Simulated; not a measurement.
**Two states of GdSbAu**

```
CELL_PARAMETERS angstrom
2.31214 4.00474 0.00000
-2.31214 4.00474 0.00000
0.00000 0.00000 7.81991
ATOMIC_POSITIONS crystal
Au 0.33330 0.33340 0.25000
Au 0.66660 0.66670 0.75000
Gd 0.00000 0.00000 0.00000
Gd 0.00000 0.00000 0.50000
Sb 0.33330 0.33340 0.75000
Sb 0.66660 0.66670 0.25000
```

Method: PBE; PAW, plane waves to 420 eV, 5×5×3 Γ-centred mesh, gaussian occupations (width 0.0259 eV), atoms fixed.

State A: Gd3 up, Gd4 down (collinear spin). State B: Gd3 up, Gd4 up (collinear spin).

Q: Which state is lower, and how do they differ?

A: State B is lower by 4.1 meV an atom at zero smearing. So small a gap isn't resolved on this mesh where a state is a metal.

```
state  free energy (meV/atom)  largest moment in a small sphere (μB)  net moment (μB/cell)  gap on mesh (eV)  pressure (GPa)  largest force (eV/Å)
    A                     4.2                                   6.94                  0.00             metal             3.0                  0.00
    B                     0.0                                   7.01                 14.35             metal             3.1                  0.00
```

Origin: a known structure type with other elements, at an estimated volume, so it need not be a known compound. Caveats: the k mesh is coarse if the cell is a metal; f shells without a U or exact exchange are poorly placed.

Timing: of two timed runs behind this (inputs of 6 atoms), the shorter took 2.1 min of wall time and the longer 2.7 min, on one thread (processor not recorded). The program was a development build.
